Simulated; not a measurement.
# Structures of InSe$_{3}$: which is lowest?

Plane-wave DFT with scalar-relativistic PAW potentials, cutoff 420 eV, Γ-centred meshes chosen by cell and gap, Gaussian smearing with energies taken to zero width. Every cell was relaxed (cell and atoms) in a run of its own, within the symmetry of its start. Functional: PBE.

Relaxed structures (starts from databases or built by putting these elements on another compound's sites):
A. Pm-3m, 4 atoms in the computed cell, a = 4.493 Å; sites (symmetry × multiplicity) In m-3m × 1, Se 4/mm.m × 3; start: built
B. P6/mmm, 4 atoms in the computed cell, a = 5.099 Å, c = 5.286 Å; sites (symmetry × multiplicity) In 6/mmm × 1, Se -6m2 × 2 + 6/mmm × 1; start: built
C. P4/mmm, 4 atoms in the computed cell, a = 4.985 Å, c = 3.559 Å; sites (symmetry × multiplicity) In 4/mmm × 1, Se 4/mmm × 1 + mmm. × 2; start: built

Rank them by energy. Could pressure change the order?

```tsv
structure	group	E − E(lowest) (meV/atom)	V (Å³/atom)	gap on mesh (eV)
C	P4/mmm	0.0	22.11	0.00
B	P6/mmm	156	29.76	0.00
A	Pm-3m	170	22.68	0.00
```

C is lowest, 156 meV/atom under B. The lowest is also the densest of these, so pressure wouldn't bring one of the others in at first order. Other structures may lie lower than all of these, and vibrations aren't counted.

Spin polarisation was left out, and a magnetic state may lie lower.

Cost: 3 timed runs behind this (PBE cell relaxation; inputs of 4 atoms) took 37 s to 1.9 min of wall time each, on one thread of Intel Xeon Platinum 8488C (Sapphire Rapids). Launch command: `dft run input.yaml --threads 1 --pin off --max-ram 2560MiB --backend cpu --events-out ev --progress --plain --runs-dir out`. The hosts were shared, and the program was a development build.
